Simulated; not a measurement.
# Gradients around a point defect in AgBr with a Ag vacancy

Defect: a Ag vacancy, cell charge -1, 31 atoms; a supercell of AgBr (space group P2_1/m) built from a structure deposited in the COD (listed for 9.0 GPa), with the ions relaxed around the defect (PBE).

Space group Pm (No. 6); a = 7.5820, b = 7.9680, c = 10.9920 Å, β = 97.05°.

```
site  Wyckoff  site symmetry       x       y       z
 Ag1       1a              m  0.0821  0.0000  0.5982
 Ag2       1b              m  0.0605  0.5000  0.0955
 Ag3       1b              m  0.0681  0.5000  0.5954
 Ag4       1a              m  0.5612  0.0000  0.0953
 Ag5       1a              m  0.5679  0.0000  0.5948
 Ag6       1b              m  0.5788  0.5000  0.1009
 Ag7       1b              m  0.5800  0.5000  0.5982
 Ag8       2c              1  0.4247  0.2523  0.3994
 Ag9       2c              1  0.4283  0.2519  0.9072
Ag12       2c              1  0.9283  0.2446  0.3990
Ag13       2c              1  0.9332  0.2433  0.9094
Br16       1a              m  0.1630  0.0000  0.3574
Br17       1a              m  0.1594  0.0000  0.8638
Br18       1b              m  0.1583  0.5000  0.3600
Br19       1b              m  0.1594  0.5000  0.8582
Br20       1a              m  0.6582  0.0000  0.3605
Br21       1a              m  0.6554  0.0000  0.8561
Br22       1b              m  0.6658  0.5000  0.3623
Br23       1b              m  0.6658  0.5000  0.8608
Br24       2c              1  0.3308  0.2515  0.1382
Br25       2c              1  0.3413  0.2547  0.6390
Br28       2c              1  0.8401  0.2377  0.1367
Br29       2c              1  0.8412  0.2464  0.6385
```

One atom of each set is listed.

The vacancy sits at fractional position (0.0805, 0.0000, 0.1080).

Computed with an electronic-structure code: DFT, r2SCAN, plane waves and PAW, scalar-relativistic, 500 eV cutoff, Γ-centred 3×3×2 k-points, Fermi–Dirac smearing 0.01 eV, cell charge -1.

Conventions: |V_zz| ≥ |V_yy| ≥ |V_xx|, η = (V_xx − V_yy)/V_zz, C_Q = eQV_zz/h.

Moments used: Q(79Br) = 308.7 mb. A dash for C_Q marks nuclei without such a moment.

Problem. List the sites by distance from the defect with their parameters.

Solution. The run is not spin-polarised.

| site | atoms alike | distance (Å) | to the next image (Å) | V_zz (10²¹ V/m²) | η | C_Q (MHz) |
| --- | --- | --- | --- | --- | --- | --- |
| Br28 | 2 | 2.67 | 6.03 | 11.60 | 0.88 | 86.6 |
| Br16 | 1 | 2.74 | 7.78 | -13.85 | 0.34 | -103 |
| Br24 | 2 | 2.75 | 6.07 | -11.48 | 0.98 | -85.7 |
| Br17 | 1 | 2.82 | 7.17 | -11.05 | 0.29 | -82.5 |
| Ag13 | 2 | 3.03 | 6.46 | 4.01 | 0.83 | – |
| Ag4 | 1 | 3.66 | 3.92 | 3.97 | 0.21 | – |
| Br21 | 1 | 3.98 | 5.44 | -8.22 | 0.74 | -61.4 |
| Ag2 | 1 | 3.99 | 3.99 | 3.82 | 0.25 | – |
| Ag12 | 2 | 4.03 | 6.98 | 2.77 | 0.47 | – |
| Br25 | 2 | 6.09 | 6.27 | -8.46 | 0.64 | -63.2 |
| Ag7 | 1 | 7.36 | 7.36 | 2.79 | 0.40 | – |

The nearest sites are listed, then the nearest (where missing) and the farthest of each element: 11 of 23 sites, with |V_zz| up to 8.69 on the others.

In the pure host the sites of Ag and Br aren't cubic and carry a gradient already, which isn't given here, so their values aren't the defect's effect alone.

The defect repeats with the cell of 31 atoms, so it feels its images. Ag4, Ag2, Br25 and Ag7 lie about as near to a second image as to the first, so V_zz and η there (zeros too) aren't those beside a lone defect. A uniform background compensates the cell's charge. Without spin–orbit coupling (the program notes it for Ag) the gradients can shift by some per cent, and by up to a factor of two, as the program warns. The cell keeps the host's lattice, and with the defect in it the r2SCAN pressure is 8 GPa (in a charged cell this depends on the convention for the mean potential). Where η is near 1 the sign of V_zz means little.

The run took 2.1 min of wall time (7.7 min of CPU time) and 4.8 GiB at its peak, on 4 threads of Arm Neoverse V1 (aarch64; 8 cores open to the job, memory cap 8.0 GiB, no GPU), a shared host with a load of 0.2 a core.
